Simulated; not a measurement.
## EuO in the rocksalt structure

Computed with an electronic-structure code (plane waves, PAW, 420 eV cutoff): PBE with spin–orbit coupling, two-component spinors, Γ-centred 12×12×12 mesh, 0.05 eV Gaussian smearing. The datasets are the program's generated set soft_2.

```yaml
crystal:
  lattice:
    - [0.00000, 2.52711, 2.52711]
    - [2.52711, 0.00000, 2.52711]
    - [2.52711, 2.52711, 0.00000]
  atoms:
    - { symbol: Eu, position: [0.50000, 0.50000, 0.50000] }
    - { symbol: O, position: [0.00000, 0.00000, 0.00000] }
```

The start was a prototype's sites filled with these elements; the Crystallography Open Database holds the compound in this structure.

Magnetic state: ferromagnetic, site spin moments Eu 6.34; O 0.07 μB, along [001] (Cartesian), which lowers the symmetry.

Cell and atoms are those of this level's equilibrium.

The cell has space group Fm-3m (read at 0.01 Å). In it the stress is -0.09, -0.09, 0.19, 0.00, 0.00, 0.00 GPa, so the shape isn't fully relaxed, and the largest force component 0.000 eV/Å. Each change below starts from this cell, without further relaxation. Stress is in GPa, positive in compression, in the order xx, yy, zz, yz, xz, xy; energies are counted from the cell above and are free energies with the smearing's entropy, which match forces and stress in a metal.

**Question.** What happens when atom 1 (Eu) is moved by 0.08 Å along z?

**Answer.** The energy changes by 9.3 meV per cell, and the force on it along the shift is -0.233 eV/Å (−F/u = 2.91 eV/Å²). Stress: -0.03, -0.03, 0.92, 0.00, 0.00, 0.00.
```
atom  Fx (eV/Å)     Fy      Fz
 Eu1      0.000  0.000  -0.233
  O2      0.000  0.000   0.233
```
In a harmonic crystal the energy would rise by −½F·u = ½ × 2.91 × 0.08² eV = 9.3 meV, which matches.

**Question.** What stress follows from an engineering strain of 3 % in xx, atoms carried along?

**Answer.** -5.02, -1.38, -1.08, 0.00, 0.00, 0.00 GPa; the energy changes by 16.4 meV per cell.
The change of the stress over the strain gives a clamped-atom stiffness of about 164 GPa for this component, a secant value that lies under the elastic constant in tension and over it in compression, by several per cent for each per cent of strain.
In a harmonic crystal the energy would rise by V(½Cε² − σ₀ε), with σ₀ the stress of the unstrained cell, = 15.5 meV, close to the run's value; the rest has the sign of the anharmonic part, which a secant stiffness overstates.

Without a U the 4f levels of Eu lie too near the Fermi level, so their share of the states there, and what hangs on it, is overstated. Site moments are of spin, integrated over Gaussian weights of 0.5 Å, which gives about a tenth less on f atoms than spheres do. Only parallel moments were tried, so the real magnetic order may be another. The relaxed cell is 5 % smaller in volume than the cell of this structure in the Crystallography Open Database (17.01 Å³/atom, 1963).

The Eu spin moment of 6.34 μB fits divalent Eu with a half-filled 4f shell, and the parallel alignment imposed here is also the order known for EuO at low temperature. The lattice response is that of a stiff ionic rocksalt crystal. Stretching along x changes the stress mainly along x and much less across it, because the Eu–O contacts lie along the cube axes and are strained head-on, while the transverse contacts keep their length.

Shifting Eu against O gives a clear restoring force, so the cell shows no polar instability along z: short-range repulsion outweighs the dipolar forces that favour off-centring. The shift also raises the compressive zz stress to 0.92 GPa. Inversion symmetry forbids a linear contribution, so this is an anharmonic effect: the shortened contact gains more repulsion than the lengthened one loses. As that repulsion fades quickly with distance, the polar restoring force would probably be weaker at the larger experimental volume. Stability against shear or zone-boundary modes remains untested.

Timing: 3 timed runs behind this (inputs of 2 atoms) needed 21 to 44 s of wall time each, on 4 threads of Intel Xeon Platinum 8488C (Sapphire Rapids). Launch command: `dft run input.yaml --threads 4 --pin off --max-ram 7168MiB --backend cpu --events-out ev --progress --plain --runs-dir out`. The hosts were shared with other jobs. The program was a development build.
